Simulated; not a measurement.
An input:

```yaml
crystal:
  lattice:
    - [-1.9978397246, 1.9978397246, 1.9978397246]
    - [1.9978397246, -1.9978397246, 1.9978397246]
    - [1.9978397246, 1.9978397246, -1.9978397246]
  atoms:
    - { symbol: Pb, position: [0.0, 0.0, 0.0] }
hamiltonian:
  xc: pbe
  pseudopotentials:
    kind: paw
    paw:
      Pb: "pseudopotentials/Pb.paw"
basis:
  ecutwfc: 420
  fft_grid_basis: typed
kpoints:
  mp_grid: { grid: [13, 13, 13], shift: [0, 0, 0] }
magnetization:
  spin_polarized: false
scf:
  occupations: { method: fermi_dirac, width: 0.1 }
  lower_state_search: "off"
output:
  stress: true
```

and its output:

```
Engine: dft, x86_64-unknown-linux-gnu
Pseudopotentials: kind: paw
Pseudopotential: Pb, paw, valence charge 14, recommended cutoff 420 eV (normal) 
Functional definition: PBE
  parameter kappa = 0.804
  parameter beta = 0.06672455060314922
  exchange = pbe_x(kappa = kappa, mu = beta*pi^2/3)
  correlation = pbe_c(beta = beta)
Crystal: 1 atoms, lattice volume = 31.896 Å³
Basis set: ecut = 420 eV, 627 PW (Γ)
Bands: 11, of which v1, the nominal top of the filled ones, is band 7 counted from 1 (6 counted from 0)
Symmetry: 48 space group operations
Space group: Im-3m (ITA 229), of the structure as read, at distance tolerance 3.2e-5 Å
k-points: 84 of 2197
Non-local potential: Pb, projectors of the file, l = 0: 2, l = 1: 2, l = 2: 2, l = 3: 2
PAW form: soft (Blöchl's): semilocal exchange-correlation on the pseudo side does not see the compensation charge
PAW one-centre angular grid: Pb, 590 points (default); XC on 64 Gauss nodes
Initial density: superposition of atomic densities (neutral atoms: chi_scale 0, normalization atom), corrected by the library's trained network
Initial wavefunctions: pseudopotential atomic-orbital guess
Functional: x = pbe(κ = 0.804, μ = 0.2195149727645171), c = pbe(β = 0.06672455060314922)
SCF iter   1: F=—  HF=-11906.385356 eV  |F-HF|=—  |Δ(HF+E_count)|=         —  Δρ=3.69e-4  dr2=1.97e-5  ethr=1.77e-3  ⟨swp⟩=5.5  Hψ=5991  notcnv=0
SCF iter   2: F=—  HF=-11906.384912 eV  |F-HF|=—  |Δ(HF+E_count)|=   4.45e-4  Δρ=2.54e-4  dr2=8.56e-6  ethr=1.40e-7  ⟨swp⟩=3.4  Hψ=2701  notcnv=0
SCF iter   3: F=—  HF=-11906.384923 eV  |F-HF|=—  |Δ(HF+E_count)|=   1.18e-5  Δρ=1.30e-4  dr2=1.95e-6  ethr=6.12e-8  ⟨swp⟩=3.0  Hψ=1515  notcnv=0
SCF iter   4: F=—  HF=-11906.384930 eV  |F-HF|=—  |Δ(HF+E_count)|=   6.80e-6  Δρ=2.90e-5  dr2=2.43e-7  ethr=1.40e-8  ⟨swp⟩=2.0  Hψ=1510  notcnv=0
iter 5 did not close the SCF: its close was put off for the readings that it lacked (scf_convergence_deferred on its scf_iter line)
SCF iter   5: F=-11906.384930 eV  HF=-11906.384930 eV  |F-HF|=5.01e-8  |Δ(HF+E_count)|=   5.78e-8  Δρ=1.03e-5  dr2=4.44e-8  ethr=1.74e-9  ⟨swp⟩=3.0  Hψ=1568  notcnv=0
SCF iter   6: F=-11906.384930 eV  HF=-11906.384930 eV  |F-HF|=1.46e-8  |Δ(HF+E_count)|=   1.73e-8  Δρ=5.26e-6  dr2=1.25e-8  ethr=3.17e-10  ⟨swp⟩=2.1  Hψ=2942  notcnv=0
SCF 1 converged in 6 iterations: F = -11906.384930 eV  dr2 = 1.25e-8
SCF converged after 6 iterations
Free energy (F): -11906.384930 eV
Harris-Foulkes:  -11906.384930 eV  (|F-HF|=1.46e-8)
Internal energy: -11906.366149 eV  (E = F + TS)
E sigma→0 (E₀):  -11906.375540 eV
Entropy (-TS):   -0.018781 eV (-18.781 meV/atom)
Fermi energy:    10.239775 eV
--- Per-component energies (eV) ---
  E_band       = -46.623818
  E_kinetic    = 288.397663
  E_local      = -1048.246913  (includes V_loc(G=0)·N_el)
  E_nonlocal   = 349.557814
  E_hartree    = 415.290297
  E_xc         = -220.490010
  E_vxc        = -132.112156  (∫ρ·V_xc dr)
  E_paw        = -10405.596818  (= ΣΔE_a)
  E_vpaw       = -334.796382  (= ΣTr[D̂ρ^β])
  E_aug_tail   = 0.000046  (compensation charges beyond the density's cutoff)
  E_ewald      = -1285.278229
  E_smearing   = -0.018781  (= −TS)
  E_closure    = 0.000000  (closes the sum)
  Σ components = -11906.384930   (vs F -11906.384930, Δ=0.00e0)
--- Stress (GPa, compression-positive) ---
        0.019991      -0.000000      -0.000000
       -0.000000       0.019991      -0.000000
       -0.000000       0.000000       0.019991
  P = ⅓ Tr σ = 0.0200 GPa (0.200 kbar)
```

Launched by

```sh
dft run input.yaml --threads 1 --pin off --max-ram 3584MiB --backend cpu --events-out ev --progress --plain --runs-dir out
```

On 1 thread of Intel(R) Xeon(R) Platinum 8259CL CPU @ 2.50GHz (Skylake/Cascade Lake) (shared host) this took about 3.7 s of wall time and 3.2 s of CPU time.
